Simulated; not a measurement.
Molecular dynamics on a 1×1×1 supercell (4 atoms) of Ga2AsN (ordering on zincblende), relaxed with r2SCAN. Forces come from PBE in a plane-wave code: Langevin thermostat and barostat (NPT), 450 K, steps of 1 fs. Spin polarisation is off, nuclei are classical, and the run is far too short for thermal averages. The structure comes from a prototype and may be hypothetical.

```yaml
crystal:
  lattice:
    - [1.7964273745, 1.0371678282, 5.9832816445]
    - [-1.7964273745, 1.0371678282, 5.9832816445]
    - [0.0, -2.0743356565, 5.9832816445]
  atoms:
    - { symbol: "N", position: [0.0008591724, 0.0008591724, 0.0008591724] }
    - { symbol: As, position: [0.5019512133, 0.5019512133, 0.5019512133] }
    - { symbol: Ga, position: [0.6378321106, 0.6378321106, 0.6378321106] }
    - { symbol: Ga, position: [0.1093575037, 0.1093575037, 0.1093575037] }
kpoints:
  mp_grid: { grid: [4, 4, 4] }
hamiltonian:
  xc: pbe
scf:
  occupations: { method: fermi_dirac, width: 0.039 }
md:
  ensemble: npt_langevin
  temperature: 450
  timestep: 1.0
  n_steps: 30
  initial_velocities: maxwell_boltzmann
  seed: 5380
```

Run as `dft run input.yaml --threads 4 --pin off --max-ram 3686MiB --backend cpu --events-out ev --progress --plain --runs-dir out`.

**Question.** What wall time did it need on 4 threads of Arm Neoverse N1 (shared host), load about 0.8 per core, and what peak of host memory did it reach?

**Answer.** About 82 s, with a peak of 0.44 GiB.

```tsv
step	t (fs)	T (K)	free energy F from step 0 (meV/atom)	kinetic energy (meV/atom)	pressure (GPa)	volume (Å³/atom)	largest force (eV/Å)
0	0	338	0.0	43.6	4.71	16.72	0.31
1	1	345	-0.3	44.5	4.67	16.72	0.31
2	2	313	-0.4	40.5	4.59	16.73	0.33
3	3	311	-0.5	40.2	4.48	16.74	0.36
4	4	335	-0.6	43.3	4.34	16.75	0.40
5	5	371	-0.5	47.9	4.18	16.77	0.45
6	6	336	-0.3	43.4	3.88	16.81	0.50
7	7	307	0.0	39.7	3.53	16.85	0.56
8	8	279	0.6	36.1	3.17	16.89	0.61
9	9	240	1.5	31.0	2.83	16.94	0.65
10	10	198	2.6	25.7	2.51	16.98	0.70
11	11	246	3.8	31.7	2.24	17.03	0.78
12	12	233	5.1	30.1	1.87	17.09	0.85
13	13	245	6.7	31.7	1.49	17.15	0.91
14	14	213	8.3	27.5	1.12	17.21	0.97
15	15	167	9.8	21.6	0.73	17.28	1.01
16	16	167	11.3	21.6	0.35	17.35	1.05
17	17	186	13.0	24.1	-0.03	17.43	1.08
18	18	161	14.7	20.7	-0.43	17.50	1.11
19	19	135	15.9	17.5	-0.77	17.57	1.11
20	20	119	16.9	15.4	-1.06	17.63	1.11
21	21	181	17.9	23.4	-1.27	17.69	1.10
22	22	154	18.6	19.9	-1.51	17.74	1.07
23	23	158	19.2	20.5	-1.72	17.79	1.04
24	24	144	19.7	18.6	-1.96	17.85	1.01
25	25	146	20.4	18.9	-2.15	17.90	0.98
26	26	189	20.9	24.4	-2.28	17.94	0.94
27	27	195	21.2	25.2	-2.43	17.99	0.94
28	28	228	21.5	29.4	-2.52	18.03	0.96
29	29	228	21.8	29.5	-2.61	18.06	0.97
30	30	251	22.1	32.5	-2.63	18.09	0.98
```

The temperature starts at 338 K, is lowest at step 20 (119 K, 20 fs) and ends at 251 K. The thermostat hasn't had time to restore it. The atoms start on their lattice sites with kinetic energy alone, so much of it first passes into potential energy. The first value is 3/4 of the setting, since velocities are drawn without the motion of the centre of mass and T is counted over all atoms.

Positions (Å) and forces (eV/Å) at step 30:
```
cell (Å): 1.844 1.065 6.142; -1.844 1.065 6.142; 0.000 -2.129 6.142
N   -0.032   0.113  -0.011     0.217  -0.420   0.473
As  -0.077  -0.042   9.274     0.897   0.183  -0.346
Ga   0.000  -0.013  11.781    -0.167   0.297  -0.164
Ga   0.062   0.003   1.981    -0.946  -0.061   0.037
```
